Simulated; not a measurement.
Method: DFT PBE, scalar-relativistic, plane waves, PAW. Settings: cutoff 420 eV, Γ-centred meshes spaced at most about 0.3 Å⁻¹, and about 0.25 Å⁻¹ or finer for metals (2π included), Gaussian smearing. No spin polarisation.

These are static total energies at zero pressure.

Two forms of SnO3 were relaxed alike.

A.

```
Sn O
1.0
     1.64406   -9.18671    0.00000
     1.64406    9.18671    0.00000
     0.00000    0.00000    3.28833
Sn O
2 6
Direct
  0.17235 0.82765 0.25000
  0.82765 0.17235 0.75000
  0.28411 0.71589 0.25000
  0.71589 0.28411 0.75000
  0.59675 0.40325 0.25000
  0.40325 0.59675 0.75000
  0.09674 0.90326 0.75000
  0.90326 0.09674 0.25000
```

B.

```
Sn O
1.0
     0.00000    2.69753    2.69753
     2.69753    0.00000    2.69753
     2.69753    2.69753    0.00000
Sn O
1 3
Direct
  0.00000 0.00000 0.00000
  0.50000 0.50000 0.50000
  0.25000 0.25000 0.25000
  0.75000 0.75000 0.75000
```

Question: Which is lower in energy, and by how much?

Answer: A is lower, by 0.35 eV/atom. A has space group Cmcm (No. 63), 12.4 Å³/atom and no gap on its mesh; B has the BiF3 (D0_3) type, space group Fm-3m (No. 225), 9.8 Å³/atom and no gap. Counting O atoms around Sn (those within 1.25 times the shortest such distance or 1.15 times the sum of covalent radii; a plus sign parts nearer from farther groups), A has Sn 5+4 and B has Sn 8+6. In A, Sn is surrounded by 5 O at 2.05–2.15 Å and 4 O at 2.46 Å; O on its first site has 1 Sn at 2.05 Å, 4 Sn at 2.46 Å and 8 O at 2.64–2.74 Å; O on its second site is surrounded by 2 Sn at 2.15 Å, 4 O at 2.33 Å and 2 O at 2.74 Å; 1 more site not described. In B, around Sn lie 8 O at 2.34 Å and 6 O at 2.70 Å; around O on a site of symmetry m-3m lie 8 O at 2.34 Å and 6 Sn at 2.70 Å; around O on a site of symmetry -43m lie 4 O at 2.34 Å, 4 Sn at 2.34 Å and 6 O at 2.70 Å. Both come from invented guesses. The lowest form computed isn't among them: it has space group P6_3/mmc (No. 194), 11.6 Å³/atom and lies 113 meV/atom below the best shown.

Weakly bound directions are ill-defined at this level, which has no dispersion term (Cmcm), and this can change margins and order among such cells. Cells relaxed within their symmetry can be saddle points. Some candidate types were left out of the draw beforehand, so a known form may be missing.
